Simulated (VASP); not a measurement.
Here is a VASP 6.6.1 calculation.

The input INCAR:

```
  PREC = Accurate
  ENCUT = 520
  EDIFF = 1E-7
  ISMEAR = 1
  SIGMA = 0.1
  LREAL = False
  LASPH = True
  NELM = 60
  ALGO = Normal
  ISIF = 2
  LWAVE = False
  LCHARG = True
  LVHAR = True
  LVACPOTAV = True
  KPAR = 8
```

KPOINTS

```
regular mesh
0
Gamma
  8 8 1
```

The input POSCAR:

```
Nb                                      
1.0
    4.6810468900      0.0000000000      0.0000000000
    2.3405234500      4.0539055200      0.0000000000
    0.0000000000      0.0000000000     28.3772057400
  Nb            
    15
Direct
     0.3333333300000021    0.3333333300000021    0.2768433267885931
     0.6666666699999979    0.6666666699999979    0.3023919973926677
     0.0000000000000000    0.0000000000000000    0.3304393245645725
     0.3333333300000021    0.3333333300000021    0.3675250992957674
     0.6666666699999979    0.6666666699999979    0.3993802149190313
     0.0000000000000000    0.0000000000000000    0.4319850613530539
     0.3333333300000021    0.3333333300000021    0.4671505068021535
     0.6666666699999979    0.6666666699999979    0.5000000000000000
     0.0000000000000000    0.0000000000000000    0.5328494931978462
     0.3333333300000021    0.3333333300000021    0.5680149386469461
     0.6666666699999979    0.6666666699999979    0.6006197850809689
     0.0000000000000000    0.0000000000000000    0.6324749007042324
     0.3333333300000021    0.3333333300000021    0.6695606754354275
     0.6666666699999979    0.6666666699999979    0.6976080026073322
     1.0000000000000000    0.0000000000000000    0.7231566732114071
```

Potentials or basis: VASP PAW LDA potentials, release 64 (Nb_sv).

Command:

```sh
$ cat potpaw_LDA.64/Nb_sv/POTCAR > POTCAR
$ mpirun -np 8 vasp_std > vasp.out
```

What does it give for the largest force?

0.780 eV/Å.

What does it give for the band gap on the k mesh?

None (metal or under the smearing width).

Forces in eV/Å, atoms in the order of the input:
```
Nb   0.000  0.000  0.780
Nb   0.000  0.000  0.358
Nb   0.000  0.000  0.160
Nb   0.000  0.000 -0.076
Nb   0.000  0.000 -0.032
Nb   0.000  0.000  0.013
Nb   0.000  0.000  0.013
Nb   0.000  0.000  0.000
Nb   0.000  0.000 -0.013
Nb   0.000  0.000 -0.013
Nb   0.000  0.000  0.032
Nb   0.000  0.000  0.076
Nb   0.000  0.000 -0.160
Nb   0.000  0.000 -0.358
Nb   0.000  0.000 -0.780
```

The VASP run behind this took 6 min on 8 MPI ranks of AMD EPYC 9R45 (Zen 5). The host was shared with other jobs.
